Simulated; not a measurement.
This SrZrO2 structure is the end of a relaxation. The cell was found from a structure generator's guess, not taken from experiment.

Level of theory: DFT PBE, scalar-relativistic, plane waves, PAW. Cutoff 420 eV, Γ-centred mesh, Gaussian smearing, no spin polarisation.

```
CELL_PARAMETERS angstrom
4.22318 0.00000 0.00000
0.00000 4.22318 0.00000
0.00000 0.00000 3.65673
ATOMIC_POSITIONS crystal
Sr 0.50000 0.50000 0.50000
Zr 0.00000 0.00000 0.00000
O 0.50000 0.00000 0.00000
O 0.00000 0.50000 0.00000
```

Energies over the elements count from the elements' standard structures at the same level (O₂ as a molecule), with no fitted energy shifts.

Problem. What space group does it have?

Solution. P4/mmm (No. 123). Conventional cell: a = 4.223 Å, c = 3.657 Å. Sr has 8 O at 2.79 Å and 8 Zr at 3.50 Å; around Zr lie 4 O at 2.11 Å and 8 Sr at 3.50 Å; O is surrounded by 2 Zr at 2.11 Å and 4 Sr at 2.79 Å.

Problem. How far does it lie from the elements in energy?

Solution. −2.66 eV/atom. It lies below the elements, which doesn't yet make it stable against other compounds or structures.

Problem. Is it a metal?

Solution. There is no gap on the 8×8×10 mesh, but valence and conduction bands overlap by only 0.21 eV, so at this level it is a semimetal.

The last run used an 8×8×10 mesh (in the run's order of axes) for its 4-atom cell and Gaussian smearing of 0.10 eV. The zero gap may come from the functional, which often closes small gaps, or the cell may be a true semimetal. A later test with randomly moved atoms came back to the same energy, though modes that don't fit the test's cell weren't probed.

Wall time of the runs with 4 atoms in the input, where recorded: PBE single point, 21 s; PBE cell relaxation (3 runs), 65 s to 5.3 min each. They ran on one thread of Intel Xeon at 2.5 GHz (Skylake/Cascade Lake). Launch command: `dft run input.yaml --threads 1 --pin off --max-ram 2560MiB --backend cpu --events-out ev --progress --plain --runs-dir out`. The times give a sense of scale, and aren't a controlled comparison. The hosts were shared with other jobs. The program was a development build.
